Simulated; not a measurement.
Theory: DFT PBE, scalar-relativistic, plane waves, PAW. All cells share a 420 eV cutoff and Γ-centred k meshes spaced at most about 0.3 Å⁻¹ (about 0.25 or finer for metals, 2π included). No spin polarisation.

Each guess is relaxed in cell and atoms at zero pressure, on a coarse mesh first where it starts far from rest and then on a converged one. The steps can't lower the symmetry of the start, but it can rise. Energies are static (0 K, no zero-point motion).

Two unrelaxed guesses for Ta₂NbO₃:

A.

```
Ta Nb O
1.0
     5.16321    0.00000    0.00000
    -2.58161    4.47147    0.00000
     0.00000    0.00000    3.06327
Ta Nb O
2 1 3
Direct
  0.33333 0.66667 0.00000
  0.66667 0.33333 0.00000
  0.00000 0.00000 0.00000
  0.50000 0.00000 0.50000
  0.50000 0.50000 0.50000
  0.00000 0.50000 0.50000
```

B.

```
Ta Nb O
1.0
     2.38529    1.37715    3.84453
    -2.38529    1.37715    3.84453
     0.00000   -2.75429    3.84453
Ta Nb O
2 1 3
Direct
  0.62571 0.62571 0.62571
  0.37429 0.37429 0.37429
  0.00000 0.00000 0.00000
  0.00000 0.50000 0.00000
  0.50000 0.00000 0.00000
  0.00000 0.00000 0.50000
```

Question: Where do they end, and which end is lower?

Answer: B ends lower, by 126 meV/atom. A: P6/mmm at 11.8 Å³/atom → P6/mmm at 12.3 Å³/atom; B: R-3m at 12.6 Å³/atom → R-3m at 14.9 Å³/atom. Counting O atoms around Nb and Ta (those within 1.25 times the shortest such distance or 1.15 times the sum of covalent radii; the shortest distance is added where it is long for a bond), the end of A has Ta 6, Nb 12 from 3.0 Å and the end of B has Ta 3, Nb 6. End of A. Conventional cell: a = 5.142 Å, c = 3.218 Å. Around Ta lie 6 O at 2.19 Å, 3 Ta at 2.97 Å and 3 Nb at 2.97 Å; Nb has 6 Ta at 2.97 Å, 12 O at 3.03 Å and 2 Nb at 3.22 Å; around O lie 4 Ta at 2.19 Å, 4 O at 2.57 Å and 4 Nb at 3.03 Å. End of B. Conventional cell: a = 5.108 Å, c = 11.882 Å. Ta has 3 O at 1.97 Å, 3 Nb at 3.03 Å, 3 Ta at 3.24 Å and 1 Nb at 3.29 Å; Nb has 6 O at 2.47 Å, 6 Ta at 3.03 Å and 2 Ta at 3.29 Å; O has 2 Ta at 1.97 Å, 2 Nb at 2.47 Å and 4 O at 2.55 Å.

Ends held by symmetry can be saddle points. Neither end is the lowest form computed: that has space group P1 (No. 1) and lies 0.38 eV/atom below the better end. Spin–orbit coupling, which can matter for Ta, is left out. In R-3m, P6/mmm an odd number of electrons in the primitive cell allows no gap without spin; a larger cell or a magnetic state could open one. A magnetic state wasn't ruled out in cells without spin, among them R-3m, P6/mmm. Some types were kept out of the candidates beforehand, so the set may lack a known form.
